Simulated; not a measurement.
**Phases of CaF2 at 29 GPa**

Structure types of CaF2 are relaxed in primitive cells with their symmetry kept at 29 GPa, on PAW files; LAPW relaxes the small cells further and takes the PAW cell for the others (marked *). The enthalpy is E + pV at zero temperature, without zero-point motion. Only the types listed were tried, and differences under about 5 meV/atom are mesh noise. The real phase may be another.

Computed with an electronic-structure code; functional PBE, scalar-relativistic. Settings: Fermi–Dirac smearing of 0.08 eV, no spin polarisation. Methods: LAPW: all electrons, basis error target 0.5 meV/atom; PAW: frozen-core files, cutoff 420 eV.

k meshes: fluorite 11×11×11, Ni2In 10×10×7, rutile 7×7×10.

**Question.** Order the types by LAPW enthalpy, lowest first.
A. fluorite
B. Ni2In
C. rutile

**Answer.** B (0 meV/atom), A (28 meV/atom), C (394 meV/atom).

| start type | ends as | a, b, c (Å) | V (Å³/atom) | H − H(lowest), LAPW (meV/atom) | same, PAW |
| --- | --- | --- | --- | --- | --- |
| fluorite | fluorite, Fm-3m | 5.112, 5.112, 5.112 | 11.13 | 27.8 | 27.6 |
| Ni2In* | Ni2In, P6_3/mmc | 3.738, 3.738, 4.898 | 9.88 | 0.0 | 0.0 |
| rutile* | rutile, P4_2/mnm | 4.668, 4.668, 3.465 | 12.58 | 393.8 | 393.2 |

**Question.** Split the lead of Ni2In over fluorite into energy and pV.

**Answer.** For fluorite less Ni2In: ΔE = -198.6 meV/atom, and p·ΔV = 29 GPa × +1.2511 Å³ × 6.242 meV/(GPa·Å³) = +226.5 meV/atom, together 27.9 meV/atom. Ni2In wins by its smaller volume, against the internal energy.

Cost: 6 timed runs behind this (inputs of 3 to 6 atoms) needed 8.9 s to 1.8 min of wall time each (median 52 s), on 2 threads of Intel Xeon at 2.5 GHz (Skylake/Cascade Lake). Launch command: `dft run input.yaml --threads 2 --pin off --max-ram 5120MiB --backend cpu --events-out ev --progress --plain --runs-dir out`. The hosts were shared, and the program was a development build.
